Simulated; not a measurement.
An added C started as a split pair with a S atom in chalcopyrite CuAlS2, 65 atoms, charge 0

All numbers come from an electronic-structure code (PAW, plane waves, no spin–orbit coupling) at the single k point (¼, ¼, ¼) without its symmetry partners. The atoms were relaxed with PBEsol in a fixed cell; other functionals are single points on those atoms unless said otherwise. The valence top and gap of the host come from the perfect supercell at Γ, which can miss a band edge that doesn't fold there, PBEsol gap 1.72 eV, HSE06 gap 3.09 eV.

Relaxed structure:

```yaml
crystal:
  lattice:
    - [10.50942, -0.00002, -0.00002]
    - [-0.00002, 10.50942, -0.00002]
    - [-0.00002, -0.00002, 10.46049]
  atoms:
    - { symbol: Cu, position: [0.00226, 0.00109, 0.00063] }
    - { symbol: Cu, position: [0.00064, 0.50428, 0.99437] }
    - { symbol: Cu, position: [0.49350, 0.00922, 0.01272] }
    - { symbol: Cu, position: [0.50077, 0.50235, 0.99660] }
    - { symbol: Cu, position: [0.99959, 0.25016, 0.24713] }
    - { symbol: Cu, position: [0.00384, 0.74941, 0.25554] }
    - { symbol: Cu, position: [0.49556, 0.25121, 0.24917] }
    - { symbol: Cu, position: [0.50471, 0.74693, 0.25277] }
    - { symbol: Cu, position: [0.25369, 0.99867, 0.74933] }
    - { symbol: Cu, position: [0.25832, 0.50042, 0.74741] }
    - { symbol: Cu, position: [0.75572, 0.00353, 0.75244] }
    - { symbol: Cu, position: [0.74389, 0.52467, 0.74296] }
    - { symbol: Cu, position: [0.23671, 0.23821, 0.48802] }
    - { symbol: Cu, position: [0.26010, 0.74743, 0.50408] }
    - { symbol: Cu, position: [0.75655, 0.24833, 0.50364] }
    - { symbol: Cu, position: [0.74217, 0.74892, 0.51260] }
    - { symbol: Al, position: [0.00405, 0.99896, 0.49911] }
    - { symbol: Al, position: [0.99945, 0.50321, 0.49878] }
    - { symbol: Al, position: [0.50218, 0.99789, 0.50090] }
    - { symbol: Al, position: [0.48234, 0.45580, 0.46836] }
    - { symbol: Al, position: [0.25059, 0.99732, 0.24871] }
    - { symbol: Al, position: [0.24622, 0.50077, 0.24416] }
    - { symbol: Al, position: [0.75273, 0.99952, 0.25158] }
    - { symbol: Al, position: [0.75580, 0.50369, 0.24536] }
    - { symbol: Al, position: [0.24934, 0.25071, 0.99833] }
    - { symbol: Al, position: [0.25379, 0.74948, 0.99715] }
    - { symbol: Al, position: [0.75109, 0.25010, 0.00058] }
    - { symbol: Al, position: [0.75204, 0.75677, 0.00290] }
    - { symbol: Al, position: [0.00060, 0.25386, 0.74913] }
    - { symbol: Al, position: [0.00396, 0.75360, 0.74598] }
    - { symbol: Al, position: [0.49809, 0.24824, 0.74846] }
    - { symbol: Al, position: [0.52311, 0.76509, 0.76099] }
    - { symbol: S, position: [0.12759, 0.12480, 0.12498] }
    - { symbol: S, position: [0.12422, 0.62776, 0.12116] }
    - { symbol: S, position: [0.62967, 0.12709, 0.12904] }
    - { symbol: S, position: [0.62799, 0.62537, 0.12205] }
    - { symbol: S, position: [0.12218, 0.12234, 0.62796] }
    - { symbol: S, position: [0.12712, 0.62409, 0.62433] }
    - { symbol: S, position: [0.62616, 0.12464, 0.62499] }
    - { symbol: S, position: [0.55657, 0.54499, 0.64765] }
    - { symbol: S, position: [0.37393, 0.37651, 0.12192] }
    - { symbol: S, position: [0.37540, 0.87112, 0.12785] }
    - { symbol: S, position: [0.87793, 0.37732, 0.12035] }
    - { symbol: S, position: [0.87993, 0.87538, 0.12862] }
    - { symbol: S, position: [0.37605, 0.12040, 0.37273] }
    - { symbol: S, position: [0.37604, 0.61653, 0.37172] }
    - { symbol: S, position: [0.87906, 0.12328, 0.37493] }
    - { symbol: S, position: [0.87200, 0.62845, 0.37783] }
    - { symbol: S, position: [0.12127, 0.37765, 0.37118] }
    - { symbol: S, position: [0.13129, 0.87265, 0.37836] }
    - { symbol: S, position: [0.63937, 0.36405, 0.36158] }
    - { symbol: S, position: [0.62823, 0.87405, 0.37598] }
    - { symbol: S, position: [0.12766, 0.37748, 0.87245] }
    - { symbol: S, position: [0.12645, 0.87466, 0.87510] }
    - { symbol: S, position: [0.62541, 0.37169, 0.87477] }
    - { symbol: S, position: [0.63074, 0.89398, 0.89241] }
    - { symbol: S, position: [0.35988, 0.35432, 0.61848] }
    - { symbol: S, position: [0.38343, 0.87278, 0.62911] }
    - { symbol: S, position: [0.87413, 0.38079, 0.62648] }
    - { symbol: S, position: [0.87971, 0.87939, 0.62480] }
    - { symbol: S, position: [0.37435, 0.12519, 0.87624] }
    - { symbol: S, position: [0.38129, 0.63213, 0.87067] }
    - { symbol: S, position: [0.87916, 0.12906, 0.87631] }
    - { symbol: S, position: [0.87412, 0.63179, 0.87219] }
    - { symbol: C, position: [0.64507, 0.68042, 0.64712] }
```

Chemical potentials μ are those of reference phases of the elements at zero temperature by the same functional (the usual solids, diamond for C, grey Sn, and the molecules H2, N2, O2, F2, Cl2, Br2 and S8).

| functional | E(defect) − E(host) − Σ nμ + q·E_VBM (eV) | monopole (eV) | alignment (eV) | formation energy at E_F = VBM (eV) | moment (μB) | wall time, shared host |
| --- | --- | --- | --- | --- | --- | --- |
| PBEsol | 4.97 | 0.00 | 0.00 | 4.97 | 0 (no spin) | 16 s on NVIDIA GB300 (relaxation) |

Problem. Estimate the formation energy and moment that HSE06 gives on these atoms.

Solution. 5.64 eV at E_F = VBM, moment 0 (no spin).

HSE06 one-electron levels near the gap (the ten most localised at most), from the host's valence top:

```
level (eV)  spin  filling  atoms sharing it  element of the atom with most weight
     -0.25  both     2.00              35.9                                spread
     -0.18  both     2.00              30.5                                spread
     -0.14  both     2.00              38.5                                spread
      0.52  both     2.00               8.0                                     C
      2.15  both     0.00               6.5                                     C
```

All elements are taken at their own reference at once; growth conditions shift these energies, within the limits that competing phases set.

One k point and a cell of this size can leave errors of several tenths of an eV in such numbers.
